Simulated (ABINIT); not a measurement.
# GaF (P4/mmm) in ABINIT: single point with PBE

Aim: the single point of GaF with PBE.

All numbers are computed with ABINIT 10.8.3 (patched build); they aren't measurements. Logs are shortened: lines on timing, memory, paths and dates and some standing lists are left out, and cuts for length are marked. The log counts tension as positive stress, the text compression.

### Step 1. The cell of the first run

The structure is tetragonal, space group P4/mmm (No. 123). Conventional cell: a = 2.849 Å, b = 2.849 Å, c = 3.863 Å, α = 90.00°, β = 90.00°, γ = 90.00°. Ga (site symmetry 4/mmm) is surrounded by 8 F at 2.79 Å and 4 Ga at 2.85 Å. Around F (site symmetry 4/mmm) lie 8 Ga at 2.79 Å and 4 F at 2.85 Å.

The cell was built by a generator and needn't be a form met in nature.

### Step 2. Single point, PBE (cell squeezed)

Contents of run.abi:

```
# Pseudopotentials
pp_dirpath "./"
pseudos "Ga.upf, F.upf"

# Structure
acell 3*1.0
rprim
     5.3831266557     0.0000000000     0.0000000000
     0.0000000000     5.3831266557     0.0000000000
     0.0000000000     0.0000000000     7.3003970022
ntypat 2
znucl 31 9
natom 2
typat 1 2
xred
     0.0000000000     0.0000000000     0.0000000000
     0.5000000000     0.5000000000     0.5000000000
chkprim 0
chksymtnons 0
tolsym 1.0e-6

# Plane-wave basis
ecut 36.0

# k points
kptopt 1
ngkpt 7 7 5
nshiftk 1
shiftk 0.0 0.0 0.0

# Exchange and correlation
ixc 11

# Bands and occupations
nband 14
occopt 3
tsmear 0.05 eV

# SCF cycle
nstep 100
tolvrs 1.0e-10

# Output
iomode 3
prtwf 0
prtden 0
prteig 0
prtebands 0
enunit 1
```

Potentials or basis: PseudoDojo NC SR PBE v0.5 standard.

Launch:

```sh
$ abinit run.abi > log 2>&1
```

run.abo:

```text
.Version 10.8.3 of ABINIT
 Symmetries : space group P4/m m m (#123); Bravais tP (primitive tetrag.)
================================================================================
 Values of the parameters that define the memory need of the present run
     intxc =       0    ionmov =       0      iscf =       7    lmnmax =       6
     lnmax =       6     mgfft =      40  mpssoang =       3    mqgrid =    3001
     natom =       2  nloc_mem =       1    nspden =       1   nspinor =       1
    nsppol =       1      nsym =      16    n1xccc =    2501    ntypat =       2
    occopt =       3   xclevel =       2
       mpw =        2198          nfft =       36000          nkpt =          30
================================================================================
================================================================================

--------------------------------------------------------------------------------
------------- Echo of variables that govern the present computation ------------
--------------------------------------------------------------------------------
 -outvars: echo values of preprocessed input variables --------
            acell      1.0000000000E+00  1.0000000000E+00  1.0000000000E+00 Bohr
              amu      6.97230000E+01  1.89984032E+01
          chkprim           0
      chksymtnons           0
             ecut      3.60000000E+01 Hartree
           enunit           1
              ixc          11
         kptrlatt        7    0    0      0    7    0      0    0    5
          kptrlen      3.65019850E+01
            natom           2
            nband          14
            ngfft          30      30      40
             nkpt          30
            nstep         100
             nsym          16
           ntypat           2
           occopt           3
           prtden           0
        prtebands           0
           prteig           0
            prtwf           0
            rprim      5.3831266557E+00  0.0000000000E+00  0.0000000000E+00
                       0.0000000000E+00  5.3831266557E+00  0.0000000000E+00
                       0.0000000000E+00  0.0000000000E+00  7.3003970022E+00
          spgroup         123
           tolsym      1.00000000E-06
           tolvrs      1.00000000E-10
           tsmear      1.83746611E-03 Hartree
            typat      1  2
           xangst      0.0000000000E+00  0.0000000000E+00  0.0000000000E+00
                       1.4243139738E+00  1.4243139738E+00  1.9316018607E+00
            xcart      0.0000000000E+00  0.0000000000E+00  0.0000000000E+00
                       2.6915633278E+00  2.6915633278E+00  3.6501985011E+00
             xred      0.0000000000E+00  0.0000000000E+00  0.0000000000E+00
                       5.0000000000E-01  5.0000000000E-01  5.0000000000E-01
            znucl       31.00000    9.00000

================================================================================

 chkinp: Checking input parameters for consistency.

================================================================================
== DATASET  1 ==================================================================

--- !DatasetInfo
iteration_state: {dtset: 1, }
dimensions: {natom: 2, nkpt: 30, mband: 14, nsppol: 1, nspinor: 1, nspden: 1, mpw: 2198, }
cutoff_energies: {ecut:  36.0, pawecutdg:  -1.0, }
electrons: {nelect:   2.00000000E+01, charge:   0.00000000E+00, occopt:   3.00000000E+00, tsmear:   1.83746611E-03, }
meta: {optdriver: 0, ionmov: 0, optcell: 0, iscf: 7, paral_kgb: 0, }
...

 Exchange-correlation functional for the present dataset will be:
  GGA: Perdew-Burke-Ernzerhof functional - ixc=11
  J.P.Perdew, K.Burke, M.Ernzerhof, PRL 77, 3865 (1996)

 Real(R)+Recip(G) space primitive vectors, cartesian coordinates (Bohr,Bohr^-1):
 R(1)=  5.3831267  0.0000000  0.0000000  G(1)=  0.1857656  0.0000000  0.0000000
 R(2)=  0.0000000  5.3831267  0.0000000  G(2)=  0.0000000  0.1857656  0.0000000
 R(3)=  0.0000000  0.0000000  7.3003970  G(3)=  0.0000000  0.0000000  0.1369789
 Unit cell volume ucvol=  2.1155129E+02 bohr^3
 Angles (23,13,12)=  9.00000000E+01  9.00000000E+01  9.00000000E+01 degrees

 getcut: wavevector=  0.0000  0.0000  0.0000  ngfft=  30  30  40
         ecut(hartree)=     36.000   => boxcut(ratio)=   2.02860

--- Pseudopotential description ------------------------------------------------
- pspini: atom type   1  psp file is ./Ga.upf
12 -101130 2 -1 1902                          pspcod,pspxc,lmax,lloc,mmax
     nproj     2     2     2

- pspini: atom type   2  psp file is ./F.upf
12 -101130 2 -1 832                           pspcod,pspxc,lmax,lloc,mmax
     nproj     2     2     1

   5.91406764E+02                                ecore*ucvol(ha*bohr**3)
--------------------------------------------------------------------------------

================================================================================

--- !BeginCycle
iteration_state: {dtset: 1, }
solver: {iscf: 7, nstep: 100, nline: 4, wfoptalg: 0, }
tolerances: {tolvrs: 1.00E-10, }
...

     iter   Etot(hartree)      deltaE(h)  residm     vres2
 ETOT  1  -100.37143057708    -1.004E+02 5.568E-01 5.818E+02
 ETOT  2  -100.67970017895    -3.083E-01 2.152E-02 1.345E+03
 ETOT  3  -101.11945357856    -4.398E-01 8.339E-03 4.731E+01
 ETOT  4  -101.12893410835    -9.481E-03 3.511E-03 1.747E+01
 ETOT  5  -101.13228758758    -3.353E-03 6.879E-04 3.548E-01
 ETOT  6  -101.13237744821    -8.986E-05 9.419E-04 1.344E-01
 ETOT  7  -101.13239177191    -1.432E-05 1.919E-04 2.169E-03
 ETOT  8  -101.13239254173    -7.698E-07 2.034E-04 8.145E-05
 ETOT  9  -101.13239255469    -1.297E-08 2.157E-04 3.423E-06
 ETOT 10  -101.13239255586    -1.163E-09 6.516E-05 1.657E-07
 ETOT 11  -101.13239255587    -1.575E-11 2.259E-04 2.712E-09
 ETOT 12  -101.13239255587    -1.677E-12 7.541E-05 1.896E-11

 At SCF step   12       vres2   =  1.90E-11 < tolvrs=  1.00E-10 =>converged.

 Cartesian components of stress tensor (hartree/bohr^3)
  sigma(1 1)= -1.27478040E-05  sigma(3 2)=  0.00000000E+00
  sigma(2 2)= -1.27478040E-05  sigma(3 1)=  0.00000000E+00
  sigma(3 3)=  4.95450265E-04  sigma(2 1)=  0.00000000E+00

--- !ResultsGS
iteration_state: {dtset: 1, }
comment   : Summary of ground state results
lattice_vectors:
- [  5.3831267,   0.0000000,   0.0000000, ]
- [  0.0000000,   5.3831267,   0.0000000, ]
- [  0.0000000,   0.0000000,   7.3003970, ]
lattice_lengths: [   5.38313,    5.38313,    7.30040, ]
lattice_angles: [ 90.000,  90.000,  90.000, ] # degrees, (23, 13, 12)
lattice_volume:   2.1155129E+02
convergence: {deltae: -1.677E-12, res2:  1.896E-11, residm:  7.541E-05, diffor: null, }
etotal    :  -1.01132393E+02
entropy   :   0.00000000E+00
fermie    :   9.41720557E-02
cartesian_stress_tensor: # hartree/bohr^3
- [ -1.27478040E-05,   0.00000000E+00,   0.00000000E+00, ]
- [  0.00000000E+00,  -1.27478040E-05,   0.00000000E+00, ]
- [  0.00000000E+00,   0.00000000E+00,   4.95450265E-04, ]
pressure_GPa:  -4.6088E+00
xred      :
- [  0.0000E+00,   0.0000E+00,   0.0000E+00, Ga]
- [  5.0000E-01,   5.0000E-01,   5.0000E-01,  F]
cartesian_forces: # hartree/bohr
- [ -0.00000000E+00,  -0.00000000E+00,  -0.00000000E+00, ]
- [ -0.00000000E+00,  -0.00000000E+00,  -0.00000000E+00, ]
force_length_stats: {min:   0.00000000E+00, max:   0.00000000E+00, mean:   0.00000000E+00, }
...

 Integrated electronic density in atomic spheres:
 ------------------------------------------------
 Atom  Sphere_radius  Integrated_density
    1        2.00000         10.70761250
    2        2.00000          6.91499372
================================================================================

 ----iterations are completed or convergence reached----

 Mean square residual over all n,k,spin=   20.223E-08; max=  75.406E-06
 reduced coordinates (array xred) for    2 atoms
       0.000000000000      0.000000000000      0.000000000000
       0.500000000000      0.500000000000      0.500000000000
 rms dE/dt=  0.0000E+00; max dE/dt=  0.0000E+00; dE/dt below (all hartree)
    1       0.000000000000      0.000000000000      0.000000000000
    2       0.000000000000      0.000000000000      0.000000000000

 cartesian coordinates (angstrom) at end:
    1      0.00000000000000     0.00000000000000     0.00000000000000
    2      1.42431397383419     1.42431397383419     1.93160186074399

 cartesian forces (hartree/bohr) at end:
    1     -0.00000000000000    -0.00000000000000    -0.00000000000000
    2     -0.00000000000000    -0.00000000000000    -0.00000000000000
 frms,max,avg= 0.0000000E+00 0.0000000E+00   0.000E+00  0.000E+00  0.000E+00 h/b

 cartesian forces (eV/Angstrom) at end:
    1     -0.00000000000000    -0.00000000000000    -0.00000000000000
    2     -0.00000000000000    -0.00000000000000    -0.00000000000000
 frms,max,avg= 0.0000000E+00 0.0000000E+00   0.000E+00  0.000E+00  0.000E+00 e/A
 length scales=  1.000000000000  1.000000000000  1.000000000000 bohr
              =  0.529177210544  0.529177210544  0.529177210544 angstroms
 Fermi (or HOMO) energy (eV) =   2.56255   Average Vxc (eV)= -10.18137
 Eigenvalues (   eV  ) for nkpt=  30  k points:
 kpt#   1, nband= 14, wtk=  0.00408, kpt=  0.0000  0.0000  0.0000 (reduced coord)
 -19.09571  -12.12352  -11.92095  -11.76419  -11.74624  -11.74624   -4.23883   -1.40769
   0.31034    0.31034    8.15333   11.64281   12.94143   12.94143
 prteigrs : prtvol=0 or 1, do not print more k-points.

--- !EnergyTerms
iteration_state     : {dtset: 1, }
comment             : Components of total free energy in Hartree
kinetic             :  7.86921083518244E+01
hartree             :  2.72838594078041E+01
xc                  : -2.63962645496087E+01
Ewald energy        : -6.38621170764491E+01
psp_core            :  2.79557155477390E+00
local_psp           : -7.88861383926784E+01
non_local_psp       : -4.07594097288444E+01
internal            : -1.01132390433178E+02
'-kT*entropy'       : -2.12269515504296E-06
total_energy        : -1.01132392555873E+02
total_energy_eV     : -2.75195259581805E+03
band_energy         : -5.96644045040418E+00
...

 Cartesian components of stress tensor (hartree/bohr^3)
  sigma(1 1)= -1.27478040E-05  sigma(3 2)=  0.00000000E+00
  sigma(2 2)= -1.27478040E-05  sigma(3 1)=  0.00000000E+00
  sigma(3 3)=  4.95450265E-04  sigma(2 1)=  0.00000000E+00

-Cartesian components of stress tensor (GPa)         [Pressure= -4.6088E+00 GPa]
- sigma(1 1)= -3.75053342E-01  sigma(3 2)=  0.00000000E+00
- sigma(2 2)= -3.75053342E-01  sigma(3 1)=  0.00000000E+00
- sigma(3 3)=  1.45766501E+01  sigma(2 1)=  0.00000000E+00

== END DATASET(S) ==============================================================
================================================================================

 -outvars: echo values of variables after computation  --------
            acell      1.0000000000E+00  1.0000000000E+00  1.0000000000E+00 Bohr
           etotal     -1.0113239256E+02
            fcart     -0.0000000000E+00 -0.0000000000E+00 -0.0000000000E+00
                      -0.0000000000E+00 -0.0000000000E+00 -0.0000000000E+00
            rprim      5.3831266557E+00  0.0000000000E+00  0.0000000000E+00
                       0.0000000000E+00  5.3831266557E+00  0.0000000000E+00
                       0.0000000000E+00  0.0000000000E+00  7.3003970022E+00
           strten     -1.2747803999E-05 -1.2747803999E-05  4.9545026496E-04
                       0.0000000000E+00  0.0000000000E+00  0.0000000000E+00
           xangst      0.0000000000E+00  0.0000000000E+00  0.0000000000E+00
                       1.4243139738E+00  1.4243139738E+00  1.9316018607E+00
             xred      0.0000000000E+00  0.0000000000E+00  0.0000000000E+00
                       5.0000000000E-01  5.0000000000E-01  5.0000000000E-01
 Calculation completed.
```

Wall time 23 s (1 thread of Arm Neoverse V2, shared host); peak memory 0.07 GiB.

Results:

```yaml
Free_energy: -2751.9526 eV
Pressure: -4.6 GPa
Band_gap_on_the_k_mesh: 0.67 eV, indirect (least direct gap 2.04 eV)
Valence_electrons_inside_the_program's_atomic_spheres: Ga 10.71; F 6.92
```

Levels at points of the mesh, in eV from the valence-band top:
| k point | band 7 | band 8 | band 9 | band 10 | band 11 | band 12 | band 13 | band 14 |
| --- | --- | --- | --- | --- | --- | --- | --- | --- |
| (0.00, 0.00, 0.00) | -6.44 | -3.61 | -1.89 | -1.89 | 5.95 | 9.44 | 10.74 | 10.74 |

Caveat: the cutoff is short for stress, so the pressure is rough; an odd mesh through Γ misses points on the zone boundary, where band edges often lie.
